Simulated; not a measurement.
An input:

```yaml
crystal:
  lattice:
    - [3.5357477687, 0.0, 0.0]
    - [-1.7678738844, 3.0620473891, 0.0]
    - [0.0, 0.0, 5.7987004244]
  atoms:
    - { symbol: Tm, position: [0.3333333333, 0.6666666667, 0.25], spin: 1.196, spin_axis: [0, 0, 1] }
    - { symbol: Tm, position: [0.6666666667, 0.3333333333, 0.75], spin: 1.196, spin_axis: [0, 0, 1] }
hamiltonian:
  xc: pbesol
  pseudopotentials:
    kind: paw_fr
    paw:
      Tm: "pseudopotentials/Tm.paw"
basis:
  ecutwfc: 420
  fft_grid_basis: typed
kpoints:
  mp_grid: { grid: [10, 10, 6], shift: [0, 0, 0] }
magnetization:
  noncollinear: true
  spin_orbit: true
scf:
  occupations: { method: fermi_dirac, width: 0.05 }
```

Output

```
Warning: the record states the generating functional pbe (its physics header spells it `PBE`), which answers neither for hamiltonian.xc's functional nor for the pbesol family's — results may be inconsistent (PPs are generated against a specific XC)
band count auto-derived: 60 (N_el = 46.0; filled up to band 46; 56 by the electrons, moments and atoms)
Engine: dft, x86_64-unknown-linux-gnu
Pseudopotentials: kind: paw_fr
Pseudopotential: Tm, paw_fr, valence charge 23, recommended cutoff 420 eV (normal) 
Functional definition: PBEsol
  exchange = pbesol_x
  correlation = pbesol_c
Crystal: 2 atoms, lattice volume = 62.780 Å³
Basis set: ecut = 420 eV, 1237 PW (Γ)
Bands: 60, of which v1, the nominal top of the filled ones, is band 46 counted from 1 (45 counted from 0)
Symmetry: 12 space group operations + 12 with time reversal
Magnetic group: BNS 194.270 (UNI 1500), of the structure as read, at distance tolerance 4.0e-5 Å
k-points: 56 of 600 (time reversal used)
Projection manifold: j_resolved (fully-relativistic pseudo-atomic orbitals)
Non-local potential: Tm, projectors of the file, l = 0: 3, l = 1: 4, l = 2: 4, l = 3: 6
PAW form: soft (Blöchl's): semilocal exchange-correlation on the pseudo side does not see the compensation charge
PAW frozen core: Tm, regenerated for the run's functional, and the local potential with it (the file was generated under x = pbe(κ = 0.804, μ = 0.2195149727645171), c = pbe(β = 0.06672455060314922))
PAW one-centre angular grid: Tm, 590 points (default); XC on 64 Gauss nodes
Initial density: superposition of atomic densities (chi_scale 0.1, normalization cell)
Starting moments: Σ|m| = 2.392 μB on 2 of 2 sites
Initial wavefunctions: pseudopotential atomic-orbital guess
Functional: x = pbesol(κ = 0.804, μ = 0.12345679012345678), c = pbesol(β = 0.046)
SCF iter   1: F=—  HF=-25620.741427 eV  |F-HF|=—  |Δ(HF+E_count)|=         —  Δρ=7.18e-2  dr2=3.10e-1  dr2_m=7.93e-1  ethr=3.10e-3  |M|=2.28e0 ∫|m|=2.31e0 μB  |m|>n=0.0e0 m-floor=0.0e0 τ_xc=8.2e-16 mc-row=0.0e0  β_m=0.30  ⟨swp⟩=8.2  Hψ=18227  notcnv=0  defer=4
Mixer restart at iter 1: flushing history
spin=Noncollinear: Kerker preconditioning applied to the charge; magnetization (m_x, m_y, m_z) channels mix plain (no charge-response kernel on spin).
SCF iter   2: F=—  HF=-25620.686767 eV  |F-HF|=—  |Δ(HF+E_count)|=   5.47e-2  Δρ=5.48e-2  dr2=9.29e-2  dr2_m=4.61e-1  ethr=6.74e-4  |M|=2.27e0 ∫|m|=2.30e0 μB  |m|>n=0.0e0 m-floor=0.0e0 τ_xc=4.4e-4 mc-row=0.0e0  β_m=0.65  ⟨swp⟩=3.1  Hψ=7260  notcnv=0  defer=131
SCF iter   3: F=—  HF=-25621.571545 eV  |F-HF|=—  |Δ(HF+E_count)|=   8.85e-1  Δρ=2.86e-2  dr2=3.53e-1  dr2_m=2.02e-2  ethr=2.02e-4  |M|=2.20e0 ∫|m|=2.34e0 μB  |m|>n=0.0e0 m-floor=0.0e0 τ_xc=3.8e-4 mc-row=0.0e0  β_m=0.50  ⟨swp⟩=5.9  Hψ=10154  notcnv=0  defer=179
SCF iter   4: F=—  HF=-25620.776541 eV  |F-HF|=—  |Δ(HF+E_count)|=   7.95e-1  Δρ=6.13e-3  dr2=1.16e-2  dr2_m=1.93e-3  ethr=2.02e-4  |M|=2.14e0 ∫|m|=2.35e0 μB  |m|>n=0.0e0 m-floor=0.0e0 τ_xc=1.6e-4 mc-row=0.0e0  β_m=0.75  ⟨swp⟩=4.5  Hψ=10151  notcnv=0  defer=90
...
SCF 1 converged in 24 iterations: F = -25620.765922 eV  dr2 = 2.39e-9
at 1 of the mixer's solves, the last at iteration 8, it left a direction of its history that read negative out of its fit and stepped the other way along it
SCF converged after 24 iterations
Magnetization: |M| = 1.8718 μB,  M = (+0.0000, -0.0000, +1.8718) μB
Absolute magnetization: 2.2949 μB (∫|m|, with the PAW one-centre terms)
  site 0: m = (+0.0000, -0.0000, +0.9507) μB, |m| = 0.9507 μB  (R = 1.46 Å)
  site 1: m = (+0.0000, -0.0000, +0.9507) μB, |m| = 0.9507 μB  (R = 1.46 Å)
Free energy (F): -25620.765922 eV
Harris-Foulkes:  -25620.765922 eV  (|F-HF|=1.40e-9)
Internal energy: -25620.636534 eV  (E = F + TS)
E sigma→0 (E₀):  -25620.701228 eV
Entropy (-TS):   -0.129388 eV (-64.694 meV/atom)
Fermi energy:    11.864108 eV
--- Per-component energies (eV) ---
  E_band       = 23.457799
  E_kinetic    = 709.202185
  E_local      = -12206.183274  (includes V_loc(G=0)·N_el)
  E_nonlocal   = 2995.315088
  E_hartree    = 5111.694130
  E_xc         = -330.062712
  E_vxc        = -390.273957  (∫ρ·V_xc dr)
  E_paw        = -14928.442079  (= ΣΔE_a)
  E_vpaw       = -1307.983771  (= ΣTr[D̂ρ^β])
  E_aug_tail   = 0.000017  (compensation charges beyond the density's cutoff)
  E_ewald      = -6974.262826
  E_core_change = 2.102938  (= ΣΔE_core)
  E_smearing   = -0.129388  (= −TS)
  E_closure    = 0.000000  (closes the sum)
  Σ components = -25620.765922   (vs F -25620.765922, Δ=0.00e0)
--- Band table (eV; the first three rows and the last of 56) ---
  k-point 0: bands = ["-38.5822", "-38.5465", "-38.1794", "-38.1425", "-16.0051", "-15.8582", "-15.8105", "-15.6484", "-10.3521", "-10.1968", "-9.9920", "-9.9040", "-9.8811", "-9.7263", "-9.6927", "-9.6357", "6.5284", "6.5321", "9.7717", "9.8312", "9.8567", "9.8853", "9.9140", "9.9185", "9.9645", "9.9751", "10.1751", "10.2221", "10.2962", "10.3293", "10.5015", "10.5048", "11.0378", "11.0385", "11.0446", "11.0589", "11.2768", "11.3178", "11.3279", "11.3382", "11.6113", "11.6204", "11.6514", "11.6667", "11.8527", "11.8681", "11.9483", "12.0024", "12.6501", "12.6754", "14.4636", "14.5026", "14.5345", "14.5831", "14.7068", "14.7682", "15.0870", "15.1701", "15.3707", "15.4403"]
  k-point 1: bands = ["-38.5798", "-38.5489", "-38.1769", "-38.1449", "-15.9951", "-15.8680", "-15.7995", "-15.6591", "-10.3230", "-10.1656", "-9.9861", "-9.9153", "-9.9099", "-9.7294", "-9.7203", "-9.6418", "6.7151", "6.7200", "9.5660", "9.5853", "9.8574", "9.8732", "9.8868", "9.9115", "9.9653", "9.9745", "10.1762", "10.2162", "10.2992", "10.3282", "10.5007", "10.5018", "11.0393", "11.0397", "11.0459", "11.0551", "11.2764", "11.3035", "11.3308", "11.3396", "11.6000", "11.6303", "11.6361", "11.6850", "11.8545", "11.8644", "11.9537", "12.0016", "12.6737", "12.7084", "14.3111", "14.3827", "14.4065", "14.4723", "14.6363", "14.6868", "14.9624", "15.0400", "15.2199", "15.2865"]
  k-point 2: bands = ["-38.5733", "-38.5555", "-38.1702", "-38.1517", "-15.9680", "-15.8946", "-15.7696", "-15.6886", "-10.2417", "-10.0786", "-10.0066", "-9.9701", "-9.9261", "-9.8271", "-9.7038", "-9.6585", "7.2459", "7.2535", "8.8937", "8.9063", "9.8591", "9.8621", "9.8905", "9.9051", "9.9675", "9.9727", "10.1802", "10.2020", "10.3070", "10.3241", "10.4990", "10.5021", "11.0421", "11.0423", "11.0490", "11.0525", "11.2760", "11.2856", "11.3340", "11.3409", "11.5928", "11.6086", "11.6614", "11.6955", "11.8589", "11.8631", "11.9677", "11.9967", "12.8674", "12.9153", "13.8386", "13.9043", "14.3629", "14.4231", "14.5676", "14.6180", "14.6934", "14.7618", "14.9138", "14.9741"]
  k-point 55: bands = ["-38.5371", "-38.5371", "-38.1327", "-38.1327", "-16.0460", "-16.0431", "-15.8370", "-15.8341", "-10.4225", "-10.3186", "-10.2064", "-10.1972", "-10.0788", "-10.0557", "-9.9945", "-9.8637", "9.8619", "9.8653", "9.8668", "9.8806", "9.9416", "9.9624", "10.2179", "10.2240", "10.2625", "10.2861", "10.4767", "10.4896", "10.9271", "10.9619", "11.0071", "11.0250", "11.1632", "11.2421", "11.2439", "11.3205", "11.3294", "11.4086", "11.4854", "11.5053", "11.5946", "11.6130", "11.7085", "11.7195", "11.8461", "11.8937", "11.9264", "11.9396", "12.2555", "12.3337", "12.3495", "12.3967", "12.6432", "12.6879", "12.8762", "12.9151", "15.4280", "15.5174", "15.5633", "15.6409"]
```

Open f shells have many self-consistent states, so the state found may not be the lowest.

The run behind this (2 atoms in its input) needed 71 s of wall time on 4 threads (processor not recorded). The program was a development build.
